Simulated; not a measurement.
# FeP, relaxed from a rocksalt start to space group I4/mmm (read at 0.02 Å)

Level of theory: DFT, r²SCAN, scalar-relativistic, collinear spin; plane waves to 500 eV with PAW datasets, Γ-centred 12×12×6 mesh, 0.05 eV Gaussian smearing. The datasets are the program's generated set soft_2.

```
CELL_PARAMETERS angstrom
0.00000 2.40051 2.40051
4.76235 2.40051 2.40051
4.76235 4.80101 0.00000
ATOMIC_POSITIONS crystal
Fe 0.50000 0.50000 0.00000
P 0.00000 0.00000 0.00000
Fe 0.50000 0.50000 0.50000
P 0.00000 0.00000 0.50000
```

The start was a prototype's sites filled with these elements. The Crystallography Open Database lists the compound in space groups Pna21, Pnma, so this is a trial structure.

Magnetic state: antiferromagnetic, site spin moments Fe 2.71, -2.71; P -0.05, 0.05 μB.

The cell above was scaled in volume, and shape and atoms were relaxed at each volume within its symmetry. Energies are counted from the cell above.

Cell and atoms are those of this level's equilibrium.

```csv
V (Å³/atom),ΔE (meV/atom),P (GPa),largest moment (μB)
13.17,?,?,?
13.45,1.9,2.2,2.65
13.72,0.0,0.0,2.71
14.00,1.7,-2.0,2.77
14.27,6.8,-3.9,2.83
14.68,20.0,-6.4,2.90
```

Problem. Fill in the withheld row.

Solution. ΔE (meV/atom): 7.7, P (GPa): 4.6, largest moment (μB): 2.57.

Problem. What do the points give for the equilibrium volume, the bulk modulus and its pressure derivative (third-order Birch–Murnaghan)?

Solution. V0 = 13.72 Å³/atom, B0 = 105 GPa, B0′ = 3.1.

B0·V0 = 105.2 GPa × 13.72 Å³ = 9.01 eV/atom sets the scale: near the minimum ΔE ≈ ½ B0 V0 x², with x = V/V0 − 1, and a pressure of 1.1 GPa squeezes the volume by about 1 %. At the ends of the curve: x = −4.0 % predicts 7.2 meV/atom and the run gives 7.7; x = +7.0 % predicts 22.0 meV/atom and the run gives 20.0. The curve is steeper than the parabola on the compressed side and flatter on the expanded side: the bulk modulus rises with pressure.

The site moments grow with the volume, as the open shell mixes less with its neighbours.

The moments change along the equation of state, so B0 holds a magnetic softening and is less sure. The run wasn't fully tested for a lower electronic state. Site moments are of spin, integrated over atomic spheres. The run is a metal.

Timing: 6 of the runs behind this (inputs of 4 atoms) took 52 s to 1.7 min of wall time each (median 69 s), on 2 threads of Arm Neoverse V2. Launch command: `dft run input.yaml --threads 2 --pin off --max-ram 2662MiB --backend cpu --events-out ev --progress --plain --runs-dir out`. The hosts were shared, and the program was a development build.
